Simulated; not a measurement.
This guess for AlB3P4 is about to be relaxed.

```cif
data_structure
_symmetry_space_group_name_H-M 'P-43m'
_symmetry_Int_Tables_number 215
_cell_length_a 4.9174
_cell_length_b 4.9174
_cell_length_c 4.9174
_cell_angle_alpha 90.000
_cell_angle_beta 90.000
_cell_angle_gamma 90.000
_cell_volume 118.91
loop_
_atom_site_label
_atom_site_type_symbol
_atom_site_symmetry_multiplicity
_atom_site_Wyckoff_symbol
_atom_site_fract_x
_atom_site_fract_y
_atom_site_fract_z
_atom_site_occupancy
Al1 Al 1 b 0.50000 0.50000 0.50000 1
B1 B 3 d 0.00000 0.00000 0.50000 1
P1 P 4 e 0.25000 0.25000 0.25000 1
```

Theory: DFT PBE, scalar-relativistic, plane waves, PAW. Cutoff 420 eV, Gaussian smearing, Γ-centred meshes. Cell and atoms relax first on a coarse mesh and then on a converged one. In between, the cell is made exact in the group found at 0.06 Å. The steps can't lower the symmetry of their start. No spin polarisation.

A guess keeps its type if space group and coordination stay and the shape of the cell changes little (axis ratios within about 15 %, angles within 6°); the volume may change.

Task: Does this structure survive the relaxation?

Result: It keeps its type. The symmetry stays P-43m (No. 215). The volume per atom shrinks by 6.1 %, from 14.9 to 14.0 Å³. The shortest distance goes from 2.13 Å (Al–P and B–P) to 2.04 Å (B–P). Counting neighbours within 15 % of an atom's shortest distance, the start has Al 4, B 4, P 4 and the end Al 4, B 4, P 4.

The last run used a 6×6×6 mesh for its 8-atom cell and Gaussian smearing of 0.02 eV. Symmetry constrained the relaxation, so the result can be a saddle point. Another cell of AlB3P4 relaxed alike, in P-4m2, lies 83 meV/atom lower, so this cell isn't the stable form at this level.

Wall-clock times with 8 atoms in the input, where recorded: PBE single point, 4.1 s; PBE cell relaxation (3 runs), 18 to 71 s each. They ran on one thread of Intel Xeon at 2.7 GHz. Launch command: `dft run input.yaml --threads 1 --pin off --max-ram 2560MiB --backend cpu --events-out ev --progress --plain --runs-dir out`. The times give a sense of scale, and aren't a controlled comparison. The hosts were shared with other jobs. The program was a development build.
